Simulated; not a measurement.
Level of theory: DFT PBE, scalar-relativistic, plane waves, PAW. All cells share a 420 eV cutoff and Γ-centred k meshes spaced at most about 0.3 Å⁻¹ (2π included). No spin polarisation.

All energies are static (0 K, no zero-point motion).

Two relaxed structures of Hf₃ZrS₈:

A.

```
Zr Hf S
1.0
     7.31889    0.00000    0.00000
    -3.65944    6.33834    0.00000
     0.00000    0.00000    6.81875
Zr Hf S
1 3 8
Direct
  0.00000 0.00000 0.00000
  0.00000 0.50000 0.00000
  0.50000 0.00000 0.00000
  0.50000 0.50000 0.00000
  0.33555 0.16778 0.78771
  0.33333 0.66667 0.78814
  0.83222 0.16778 0.78771
  0.83222 0.66444 0.78771
  0.16778 0.33555 0.21229
  0.16778 0.83222 0.21229
  0.66667 0.33333 0.21186
  0.66444 0.83222 0.21229
```

B.

```
Zr Hf S
1.0
     6.33963   -3.66019    0.00000
     6.33963    3.66019    0.00000
    -6.33961    0.00000    6.82052
Zr Hf S
1 3 8
Direct
  0.00000 0.00000 0.00000
  0.50000 0.50000 0.00000
  0.00000 0.50000 0.00000
  0.50000 0.00000 0.00000
  0.77259 0.77259 0.21185
  0.27393 0.27393 0.21228
  0.77057 0.27393 0.21229
  0.27393 0.77057 0.21229
  0.22943 0.72607 0.78771
  0.72607 0.22943 0.78771
  0.22741 0.22741 0.78815
  0.72607 0.72607 0.78772
```

Problem. Which placement of the atoms is lower in energy, and by how much?

Solution. They are level within the accuracy (under 1 meV/atom apart). The two share one framework of sites and differ in which element sits where. A has Zr and Hf ordered on cadmium iodide sites, space group P-3m1 (No. 164), 26.4 Å³/atom and a gap of 1.18 eV on its mesh; B has Zr and Hf ordered on cadmium iodide sites, space group C2/m (No. 12), 26.4 Å³/atom and a gap of 1.18 eV. Counting S atoms around Hf and Zr (those within 1.25 times the shortest such distance or 1.15 times the sum of covalent radii, 1.27 where that leaves under three), A and B both have Hf 6, Zr 6. In A, Zr is surrounded by 6 S at 2.57 Å and 6 Hf at 3.66 Å; Hf is surrounded by 6 S at 2.56 Å, 2 Zr at 3.66 Å and 4 Hf at 3.66 Å; around S on a site of symmetry m lie 2 Hf at 2.56 Å and 1 Zr at 2.57 Å; 1 more site not described. In B, Zr has 6 S at 2.57 Å and 6 Hf at 3.66 Å; around Hf on a site of symmetry 2/m lie 6 S at 2.56 Å, 4 Hf at 3.66 Å and 2 Zr at 3.66 Å; S on a site of symmetry m has 3 Hf at 2.56 Å; 3 more sites not described. Both come from invented guesses. Shaken at random and relaxed again, B came back.

No dispersion correction is applied, so the spacing and binding between layers, chains or molecules are poorly described (P-3m1, C2/m), and this can change margins and order among such cells. These runs have no spin–orbit coupling, which can matter for Hf. Kohn–Sham gaps at this level usually fall short of measured ones. Cells without such a test can be saddle points.
